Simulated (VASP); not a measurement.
# FeO: Hubbard U by linear response

FeO, I4/mmm (no. 139), 16 atoms in the cell. PBEsol, linear-response Hubbard U; PAW potentials Fe, O (PBE set).

Shifted element: Fe; Shifted shell (l): 2; Cell repeated: 2 × 2 × 1; Shifts (eV): -0.2, 0.2; Shifts on single spins too: yes.

## Input

INCAR.step1:
```
SYSTEM = FeO
  PREC = Accurate
  ENCUT = 450
  EDIFF = 1E-7
  NELM = 200
  ALGO = Normal
  ISMEAR = 0
  SIGMA = 0.05
  LREAL = .False.
  LASPH = .True.
  LMAXMIX = 4
  LORBIT = 11
  LWAVE = .True.
  LCHARG = .True.
  GGA = PS
  ISPIN = 2
  MAGMOM = 4 4 4 4 -4 -4 -4 -4 0 0 0 0 0 0 0 0
  AMIX = 0.2
  BMIX = 1E-4
  AMIX_MAG = 0.8
  BMIX_MAG = 1E-4
```

INCAR.step2, as INCAR.step1 but for:
```
- LWAVE = .True.
- LCHARG = .True.
+ LWAVE = .False.
+ LCHARG = .False.
+ LDAU = .True.
+ LDAUTYPE = 3
+ LDAUL = 2 -1 -1
+ LDAUU = -0.2 0 0
+ LDAUJ = -0.2 0 0
+ LDAUPRINT = 1
+ ISTART = 1
+ ICHARG = 11
```

INCAR.step3, as INCAR.step2 but for:
```
- ICHARG = 11
+ ICHARG = 1
```

INCAR.step4, as INCAR.step3 but for:
```
- LDAUU = -0.2 0 0
- LDAUJ = -0.2 0 0
- ICHARG = 1
+ LDAUU = 0.2 0 0
+ LDAUJ = 0.2 0 0
+ ICHARG = 11
```

INCAR.step5, as INCAR.step4 but for:
```
- ICHARG = 11
+ ICHARG = 1
```

INCAR.step6, as INCAR.step5 but for:
```
- LDAUU = 0.2 0 0
- LDAUJ = 0.2 0 0
- ICHARG = 1
+ LDAUU = -0.2 0 0
+ LDAUJ = 0 0 0
+ ICHARG = 11
```

INCAR.step7, as INCAR.step6 but for:
```
- ICHARG = 11
+ ICHARG = 1
```

INCAR.step8, as INCAR.step7 but for:
```
- LDAUU = -0.2 0 0
- ICHARG = 1
+ LDAUU = 0.2 0 0
+ ICHARG = 11
```

INCAR.step9, as INCAR.step8 but for:
```
- ICHARG = 11
+ ICHARG = 1
```

INCAR.step10, as INCAR.step9 but for:
```
- LDAUU = 0.2 0 0
- LDAUJ = 0 0 0
- ICHARG = 1
+ LDAUU = 0 0 0
+ LDAUJ = -0.2 0 0
+ ICHARG = 11
```

INCAR.step11, as INCAR.step10 but for:
```
- ICHARG = 11
+ ICHARG = 1
```

INCAR.step12, as INCAR.step11 but for:
```
- LDAUJ = -0.2 0 0
- ICHARG = 1
+ LDAUJ = 0.2 0 0
+ ICHARG = 11
```

INCAR.step13, as INCAR.step12 but for:
```
- ICHARG = 11
+ ICHARG = 1
```

KPOINTS:
```
k-points
0
Gamma
  3 3 4
```

POSCAR:
```
FeO
1.0
    3.2042068260     -3.2042068260     -4.1667845000
   -3.2042068260     -3.2042068260      4.1667845000
   -3.2042068260      0.0000000000     -4.1667845000
Fe Fe O
1 7 8
Direct
    0.2500000000      0.2500000000      0.5000000000
    0.2500000000      0.7500000000      0.5000000000
    0.7500000000      0.2500000000      0.5000000000
    0.7500000000      0.7500000000      0.5000000000
    0.0000000000      0.0000000000      0.0000000000
    0.0000000000      0.5000000000      0.0000000000
    0.5000000000      0.0000000000      0.0000000000
    0.5000000000      0.5000000000      0.0000000000
    0.1250000000      0.3750000000      0.2500000000
    0.1250000000      0.8750000000      0.2500000000
    0.6250000000      0.3750000000      0.2500000000
    0.6250000000      0.8750000000      0.2500000000
    0.3750000000      0.1250000000      0.7500000000
    0.3750000000      0.6250000000      0.7500000000
    0.8750000000      0.1250000000      0.7500000000
    0.8750000000      0.6250000000      0.7500000000
```

Commands (each step's output is kept before the next begins):
```
cat potpaw_PBE.64/Fe/POTCAR potpaw_PBE.64/Fe/POTCAR potpaw_PBE.64/O/POTCAR > POTCAR
cp INCAR.step1 INCAR
mpirun -np 4 vasp_std > vasp.out
cp CHGCAR CHGCAR.0
cp WAVECAR WAVECAR.0
cp INCAR.step2 INCAR
mpirun -np 4 vasp_std > vasp.out
cp CHGCAR.0 CHGCAR
cp WAVECAR.0 WAVECAR
cp INCAR.step3 INCAR
mpirun -np 4 vasp_std > vasp.out
cp CHGCAR.0 CHGCAR
cp WAVECAR.0 WAVECAR
cp INCAR.step4 INCAR
mpirun -np 4 vasp_std > vasp.out
cp CHGCAR.0 CHGCAR
cp WAVECAR.0 WAVECAR
cp INCAR.step5 INCAR
mpirun -np 4 vasp_std > vasp.out
cp CHGCAR.0 CHGCAR
cp WAVECAR.0 WAVECAR
cp INCAR.step6 INCAR
mpirun -np 4 vasp_std > vasp.out
cp CHGCAR.0 CHGCAR
cp WAVECAR.0 WAVECAR
cp INCAR.step7 INCAR
mpirun -np 4 vasp_std > vasp.out
cp CHGCAR.0 CHGCAR
cp WAVECAR.0 WAVECAR
cp INCAR.step8 INCAR
mpirun -np 4 vasp_std > vasp.out
cp CHGCAR.0 CHGCAR
cp WAVECAR.0 WAVECAR
cp INCAR.step9 INCAR
mpirun -np 4 vasp_std > vasp.out
cp CHGCAR.0 CHGCAR
cp WAVECAR.0 WAVECAR
cp INCAR.step10 INCAR
mpirun -np 4 vasp_std > vasp.out
cp CHGCAR.0 CHGCAR
cp WAVECAR.0 WAVECAR
cp INCAR.step11 INCAR
mpirun -np 4 vasp_std > vasp.out
cp CHGCAR.0 CHGCAR
cp WAVECAR.0 WAVECAR
cp INCAR.step12 INCAR
mpirun -np 4 vasp_std > vasp.out
cp CHGCAR.0 CHGCAR
cp WAVECAR.0 WAVECAR
cp INCAR.step13 INCAR
mpirun -np 4 vasp_std > vasp.out
```

## Result

- U (eV): 5.5
- U from spin-resolved response (eV): 4.4
- J from spin-resolved response (eV): 0.3
- Bare response (electrons/eV): 2.237
- Relaxed response (electrons/eV): 0.168

Electrons in the shifted shell, density kept fixed:

| Shift (eV) | Electrons |
|---|---|
| -0.20 | 5.733 |
| 0.00 | 6.082 |
| 0.20 | 6.628 |

Electrons in the shifted shell, density relaxed:

| Shift (eV) | Electrons |
|---|---|
| -0.20 | 6.049 |
| 0.00 | 6.082 |
| 0.20 | 6.116 |

Limits: The response at fixed density isn't linear: 1.75 electrons/eV below zero shift and 2.73 above; images of the shifted atom lie 5.3 Å apart, and larger cells weren't run; the unshifted state has no gap; one step of the last printed digit moves U by about 0.1 eV.

VASP 6.6.1 took 1038 s on 4 cores (Intel Xeon Platinum 8375C @ 2.90GHz (Ice Lake)), a shared host.
